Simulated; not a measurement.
**PH6NO2 — ¹⁷O NMR of the central transition**

Cell: a structure deposited in the COD whose atoms were relaxed with PBE, the cell held.

```cif
data_structure
_symmetry_space_group_name_H-M 'P 1'
_symmetry_Int_Tables_number 1
_cell_length_a 6.8750
_cell_length_b 6.8750
_cell_length_c 3.9416
_cell_angle_alpha 90.000
_cell_angle_beta 90.000
_cell_angle_gamma 114.070
_cell_volume 170.10
loop_
_atom_site_label
_atom_site_type_symbol
_atom_site_fract_x
_atom_site_fract_y
_atom_site_fract_z
_atom_site_occupancy
H1 H 0.89869 0.39869 0.26927 1
H2 H 0.60131 0.10131 0.26927 1
H3 H 0.39869 0.89869 0.73073 1
H4 H 0.10131 0.60131 0.73073 1
H5 H 0.38430 0.27949 0.65099 1
H6 H 0.11570 0.22051 0.65099 1
H7 H 0.27949 0.38430 0.34901 1
H8 H 0.22051 0.11570 0.34901 1
H9 H 0.61570 0.72051 0.34901 1
H10 H 0.88430 0.77949 0.34901 1
H11 H 0.72051 0.61570 0.65099 1
H12 H 0.77949 0.88430 0.65099 1
P13 P 0.75000 0.25000 0.04500 1
P14 P 0.25000 0.75000 0.95500 1
N15 N 0.25000 0.25000 0.50000 1
N16 N 0.75000 0.75000 0.50000 1
O17 O 0.63585 0.36415 0.85038 1
O18 O 0.86415 0.13585 0.85038 1
O19 O 0.36415 0.63585 0.14962 1
O20 O 0.13585 0.86415 0.14962 1
```

Atoms are numbered from 1 in the order listed; like atoms form one site, named after its first atom.

Computed with an electronic-structure code: DFT, r2SCAN, plane waves and PAW, scalar-relativistic, 500 eV cutoff, Γ-centred 6×6×8 k-points, Fermi–Dirac smearing 0.05 eV.

¹⁷O has I = 5/2 and Q = -25.58 mb (Pyykkö 2018); at 23.5 T its Larmor frequency is ν₀ = 135.7 MHz. Only the quadrupole interaction is simulated: positions count from each site's isotropic chemical shift, and J coupling is left out, as are shift anisotropy and dipolar coupling, which fast spinning averages.

Task: What does the ¹⁷O spectrum (fast magic-angle spinning) show for each site?

Result: 

```json
{"site": "O", "first shell": "1 P at 1.52 Å; also 2 H at 1.77 Å", "C_Q (MHz)": "-5.02", "η": "0.02", "P_Q (MHz)": "5.02", "δ_QIS (ppm)": "-8.22", "breadth (kHz)": "2.40"}
```

δ_QIS = −(ν_Q²/30ν₀²)[I(I+1) − 3/4](1 + η²/3) × 10⁶ ppm with ν_Q = 3|C_Q|/[2I(2I−1)]; it falls as 1/B₀² in ppm, and the breadth as 1/B₀ in kHz.

At O V_zz points along its bond to P (within 1°).

The largest force is 0.7 eV/Å, so the atoms aren't at the calculated equilibrium and relaxing them would move these values. The entry's hydrogen positions were far off; the other atoms hardly move on relaxation.

Timing: the run behind this (20 atoms in its input) took 75 s on one thread of Intel Xeon Platinum 8488C (Sapphire Rapids). Command: `dft run input.yaml --threads 1 --pin off --max-ram 2560MiB --backend cpu --events-out ev --progress --plain --runs-dir out`. The host was shared with other jobs. The program was a development build.
